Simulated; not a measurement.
The calculation used DFT PBE, scalar-relativistic, plane waves, PAW. Settings: cutoff 420 eV, Γ-centred meshes spaced at most about 0.3 Å⁻¹, and about 0.25 Å⁻¹ or finer for metals (2π included), Gaussian smearing. Spin is collinear in cells that carry moments; the others ran without spin or lost their moments.

These are static total energies at zero pressure.

Two relaxed structures of MoRu3W:

A. (no moments)

```yaml
crystal:
  lattice:
    - [4.52866, 0.00000, 0.00000]
    - [0.00000, 4.52866, 0.00000]
    - [0.00000, 0.00000, 4.52866]
  atoms:
    - { symbol: Mo, position: [0.50000, 0.50000, 0.50000] }
    - { symbol: Ru, position: [0.00000, 0.50000, 0.50000] }
    - { symbol: Ru, position: [0.50000, 0.00000, 0.50000] }
    - { symbol: Ru, position: [0.50000, 0.50000, 0.00000] }
    - { symbol: W, position: [0.00000, 0.00000, 0.00000] }
```

B. (parallel moments up to 2.7 μB, with smaller opposite ones on Ru)

```yaml
crystal:
  lattice:
    - [4.61509, 0.00000, 0.00000]
    - [0.00000, 4.61509, 0.00000]
    - [0.00000, 0.00000, 4.61509]
  atoms:
    - { symbol: Mo, position: [0.00000, 0.00000, 0.00000] }
    - { symbol: W, position: [0.50000, 0.50000, 0.50000] }
    - { symbol: Ru, position: [0.00000, 0.50000, 0.50000] }
    - { symbol: Ru, position: [0.50000, 0.00000, 0.50000] }
    - { symbol: Ru, position: [0.50000, 0.50000, 0.00000] }
```

Question: Which placement of the atoms is lower in energy, and by how much?

Answer: B is lower, by 133 meV/atom. The two share one framework of sites and differ in which element sits where. A has the antiperovskite type, space group Pm-3m (No. 221), 18.6 Å³/atom and no gap on its mesh; B has the antiperovskite type, space group Pm-3m (No. 221), 19.7 Å³/atom and no gap. Counting all near atoms (those within 1.25 times the shortest distance at each site; a plus sign parts nearer from farther groups), A has Mo 6, Ru 2, W 12+8 and B has Mo 12+8, Ru 2, W 6. Their magnetic states differ too, which can make part of the margin. The lower one is the more open, so pressure narrows the difference. Even the lower one lies +1.82 eV/atom against the reference forms of the elements (uncorrected), so neither is stable at this level. In A, Mo has 6 Ru at 2.26 Å; Ru is surrounded by 2 Mo at 2.26 Å, 4 W at 3.20 Å and 8 Ru at 3.20 Å; W is surrounded by 12 Ru at 3.20 Å. In B, Mo is surrounded by 12 Ru at 3.26 Å; around W lie 6 Ru at 2.31 Å; Ru has 2 W at 2.31 Å, 4 Mo at 3.26 Å and 8 Ru at 3.26 Å. Both come from invented guesses.

These runs have no spin–orbit coupling, which can matter for W. Another magnetic order may lie lower. Cells relaxed within their symmetry can be saddle points.
